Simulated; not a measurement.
The elements of this relaxed trial crystal are hidden behind letters.

```
lattice vectors (Å)
   7.7536    0.0000    0.0000
   0.0000    6.7115    0.0000
   0.0000    0.0000    6.4025
fractional positions
X 0.7476 0.6733 0.4998
X 0.2524 0.6733 0.4998
X 0.5000 0.8470 0.9983
X 0.0000 0.1530 0.4983
X 0.2476 0.3267 0.9998
X 0.7524 0.3267 0.9998
Z 0.0000 0.8281 0.9974
Z 0.5000 0.1719 0.4974
Q 0.5000 0.8770 0.3870
Q 0.0000 0.8215 0.3289
Q 0.2230 0.6795 0.8870
Q 0.7770 0.6795 0.8870
Q 0.5000 0.1785 0.8289
Q 0.7230 0.3205 0.3870
Q 0.2770 0.3205 0.3870
Q 0.0000 0.1230 0.8870
```

All numbers below come from DFT PBE, scalar-relativistic, plane waves, PAW. Settings of the last relaxation (16-atom cell): 420 eV, 6×6×6 k points, Gaussian smearing of 0.02 eV, no spin polarisation.

```
Space group                               : Pmn2_1 (No. 31)
Conventional cell                         : a = 7.754 Å, b = 6.711 Å, c = 6.403 Å
Volume per atom                           : 20.82 Å³
Density                                   : 5.18 g/cm³
Energy over the elements                  : −0.200 eV/atom
Gap on the 6×6×6 mesh of the 16-atom cell : 0.59 eV
```

Energies are uncorrected and count from the elements' standard states at the same level.

**Question.** X is a p-block element of period 4, Z is a p-block element of period 2 and Q is a p-block element of period 4. Which elements are they?

**Answer.** X = Ga, Z = B, Q = As, so the formula is Ga3BAs4. Density times volume gives a mean mass of 5.18 × 20.82/1.6605 = 64.9 u per atom, and this set has 65.0 u. Ga on a site of symmetry 1 has 4 As at 2.45–2.49 Å; around B lie 4 As at 2.10–2.12 Å; As on a site of symmetry m has 1 B at 2.10 Å and 3 Ga at 2.47–2.50 Å; 3 more sites not described. Other sets within the hints have nearly the same mass, so mass alone doesn't settle it; this one was computed.

Kohn–Sham gaps at this level usually fall short of measured ones. Symmetry constrained the relaxation, so the result can be a saddle point.

Cost: of two of the runs behind this (PBE cell relaxation; inputs of 16 atoms), the shorter needed 1.9 min of wall time and the longer 13 min, on one thread of Intel Xeon 6975P-C (Granite Rapids). Launch command: `dft run input.yaml --threads 1 --pin off --max-ram 2560MiB --backend cpu --events-out ev --progress --plain --runs-dir out`. The hosts were shared, so the times are rough. The program was a development build.
